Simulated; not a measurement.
Computed with an electronic-structure code, DFT PBE, scalar-relativistic, plane waves, PAW. Each cell gets a short relaxation within its symmetry: 420 eV, a coarse mesh through Γ, smearing of 0.2 eV, at most 16 steps to 0.08 eV/Å and 0.8 GPa. No spin polarisation. Energies are free energies per atom, good to about 0.1 eV/atom between metallic cells, end volumes are rough, and groups of ends are read at 0.1 Å.

Two unrelaxed guesses for CaB6:

Cell 1.

```yaml
crystal:
  lattice:
    - [4.34519, 0.00000, 0.00000]
    - [0.00000, 4.34519, 0.00000]
    - [0.00000, 0.00000, 4.34519]
  atoms:
    - { symbol: Ca, position: [0.50000, 0.50000, 0.50000] }
    - { symbol: B, position: [0.23463, 0.00000, 0.00000] }
    - { symbol: B, position: [0.76537, 0.00000, 0.00000] }
    - { symbol: B, position: [0.00000, 0.23463, 0.00000] }
    - { symbol: B, position: [0.00000, 0.76537, 0.00000] }
    - { symbol: B, position: [0.00000, 0.00000, 0.23463] }
    - { symbol: B, position: [0.00000, 0.00000, 0.76537] }
```

Cell 2.

```yaml
crystal:
  lattice:
    - [4.04716, 0.00000, 0.00000]
    - [0.00000, 4.04716, 0.00000]
    - [0.00000, 0.00000, 4.04716]
  atoms:
    - { symbol: Ca, position: [0.00000, 0.00000, 0.00000] }
    - { symbol: B, position: [0.20700, 0.50000, 0.50000] }
    - { symbol: B, position: [0.50000, 0.20700, 0.50000] }
    - { symbol: B, position: [0.79300, 0.50000, 0.50000] }
    - { symbol: B, position: [0.50000, 0.79300, 0.50000] }
    - { symbol: B, position: [0.50000, 0.50000, 0.20700] }
    - { symbol: B, position: [0.50000, 0.50000, 0.79300] }
```

Problem. Compare their energies before and after the relaxation.

Solution. As given, cell 2 is lower by 1.65 eV/atom. Relaxed, both fall into the same structure. Cell 1 goes from Pm-3m at 11.7 Å³/atom to Pm-3m at 10.2 Å³/atom and gains 1.70 eV/atom. Cell 2 goes from Pm-3m at 9.5 Å³/atom to Pm-3m at 10.2 Å³/atom and gains 0.05 eV/atom. The closest pair in cell 1 goes from B–B at 1.44 Å to B–B at 1.67 Å. The closest pair in cell 2 goes from B–B at 1.68 Å to B–B at 1.67 Å. At the end, in cell 1: Ca has 24 B at 3.05 Å; around B lie 5 B at 1.67–1.75 Å, 1 B at 2.48 Å and 4 Ca at 3.05 Å.

Timing: of two of the runs behind this (PBE cell relaxation; inputs of 7 atoms), the shorter needed 3.8 s of wall time and the longer 6.1 s, on one thread of Intel Xeon at 2.3 GHz. Launch command: `dft run input.yaml --threads 1 --pin off --max-ram 2560MiB --backend cpu --events-out ev --progress --plain --runs-dir out`. The hosts were shared, so the times are rough. The program was a development build.
